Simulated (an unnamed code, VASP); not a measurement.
## One calculation of Mg, two programs

The input INCAR:

```
  PREC = Accurate
  ENCUT = 600
  EDIFF = 1E-7
  ISMEAR = -1
  SIGMA = 0.08
  LREAL = F
  LASPH = T
  NELM = 100
  ALGO = Fast
  ISIF = 3
  LWAVE = F
  LCHARG = F
  GGA = PE
  IBRION = 2
  NSW = 100
  EDIFFG = -0.005
```

KPOINTS

```
Automatic mesh
0
Gamma
  9 9 9
```

Contents of POSCAR:

```
Mg
1.0
    0.0000000000      3.2195088072      3.2195088072
    3.2195088072      0.0000000000      3.2195088072
    3.2195088072      3.2195088072      0.0000000000
Mg
2
Direct
    0.0000000000      0.0000000000      0.0000000000
    0.2500000000      0.2500000000      0.2500000000
```

Input for the unnamed code:

```yaml
crystal:
  lattice:
    - [0.0, 3.2195088072, 3.2195088072]
    - [3.2195088072, 0.0, 3.2195088072]
    - [3.2195088072, 3.2195088072, 0.0]
  atoms:
    - { symbol: Mg, position: [0.0, 0.0, 0.0] }
    - { symbol: Mg, position: [0.25, 0.25, 0.25] }
kpoints:
  mp_grid: { grid: [9, 9, 9] }
scf:
  occupations: { method: fermi_dirac, width: 0.08 }
hamiltonian:
  xc: pbe
  pseudopotentials: { kind: paw }
output:
  forces: true
  stress: true
relax:
  f_tol: 0.005
  max_steps: 80
  cell: {}
```

Alike in both runs: task relaxation of cell and atoms; functional PBE; k mesh 9 × 9 × 9; occupations fermi-dirac, width 0.08 eV; no spin polarisation.

|  | VASP | unnamed code |
| --- | --- | --- |
| version | VASP 6.6.1 | unnamed code |
| potentials or method | VASP PAW PBE potentials, release 64 (Mg) | PAW with the unnamed code's default frozen-core files, scalar-relativistic |
| plane-wave cutoff (eV) | 600 | 420 |
| valence electrons in the cell | 4 | 20 |

```csv
,VASP,unnamed code,unnamed code less VASP
relaxed volume (Å³/atom),40.41,40.27,-0.148
relaxed cell length with the largest relative difference (Å),4.853,4.847,-0.0059
energy change over the relaxation (meV/atom),-57,-57,-0.7
```

The two sets of potentials don't hold the same shells in valence.

Caveats: the volume moved by over 15 %.

How long it took:

|  | unnamed code | VASP |
| --- | --- | --- |
| wall time | 6.5 s | not given |
| run on | 1 thread | 1 core |
| processor | not recorded | Intel Xeon Platinum 8488C (Sapphire Rapids) |
| launch command | `dft run input.yaml --threads 1 --pin off --max-ram 2048MiB --backend cpu --events-out ev --progress --plain --runs-dir out` | `mpirun -np 1 vasp_std > vasp.out` |

Each time is that of a single run on a shared host, so it is rough. The unnamed code's time covers its whole relaxation, of 5 steps. The unnamed code was a development build.
